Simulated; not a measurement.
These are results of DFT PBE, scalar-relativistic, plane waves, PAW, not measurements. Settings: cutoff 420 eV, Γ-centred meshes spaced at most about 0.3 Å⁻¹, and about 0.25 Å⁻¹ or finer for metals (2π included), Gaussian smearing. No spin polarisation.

All energies are static (0 K, no zero-point motion).

Two forms of Hf2Bi3O2 were relaxed alike.

A.

```
CELL_PARAMETERS angstrom
1.54158 -15.88158 0.00000
1.54158 15.88158 0.00000
0.00000 0.00000 3.09933
ATOMIC_POSITIONS crystal
Hf 0.81205 0.18795 0.00000
Hf 0.18795 0.81205 0.00000
Bi 0.39202 0.60798 0.50000
Bi 0.60798 0.39202 0.50000
Bi 0.00000 0.00000 0.00000
O 0.29260 0.70740 0.50000
O 0.70740 0.29260 0.50000
```

B.

```
CELL_PARAMETERS angstrom
4.19956 0.00000 0.00000
0.00000 4.19956 0.00000
0.00000 0.00000 9.04563
ATOMIC_POSITIONS crystal
Hf 0.00000 0.00000 0.72730
Hf 0.00000 0.00000 0.09095
Bi 0.50000 0.50000 0.82347
Bi 0.50000 0.00000 0.45528
Bi 0.00000 0.50000 0.45528
O 0.50000 0.00000 0.10093
O 0.00000 0.50000 0.10093
```

Question: Which is lower in energy, and by how much?

Answer: A is lower, by 166 meV/atom. A has space group Cmmm (No. 65), 21.7 Å³/atom and no gap on its mesh; B has space group P4mm (No. 99), 22.8 Å³/atom and no gap. Counting Bi or Hf atoms around O (for each partner element, those within 1.25 times its shortest distance or 1.15 times the sum of covalent radii, where it is the nearest in units of that sum or under 1.3), A has O 4 and B has O 2. The denser one is the lower, and pressure would at first widen the difference. In A, Hf is surrounded by 4 O at 2.27 Å, 4 Hf at 3.08–3.10 Å and 4 Bi at 3.35 Å; around Bi on a site of symmetry m2m lie 4 Bi at 3.08–3.10 Å, 1 O at 3.16 Å and 4 Hf at 3.35 Å; around O lie 4 Hf at 2.27 Å, 6 O at 3.08–3.11 Å and 1 Bi at 3.16 Å; 1 more site not described. In B, Hf on its first site has 8 Bi at 3.09–3.23 Å and 1 Hf at 3.29 Å; Bi on a site of symmetry 4mm has 4 Hf at 3.09 Å and 4 O at 3.27 Å; around O lie 2 Hf at 2.10 Å, 4 O at 2.97 Å and 3 Bi at 3.21–3.27 Å; 2 more sites not described. Both come from invented guesses.

Spin–orbit coupling, which can matter for Bi and Hf, is left out. In Cmmm, P4mm an odd number of electrons in the primitive cell allows no gap without spin; a larger cell or a magnetic state could open one. A magnetic state wasn't ruled out in cells without spin, among them Cmmm, P4mm. Cells relaxed within their symmetry can be saddle points.
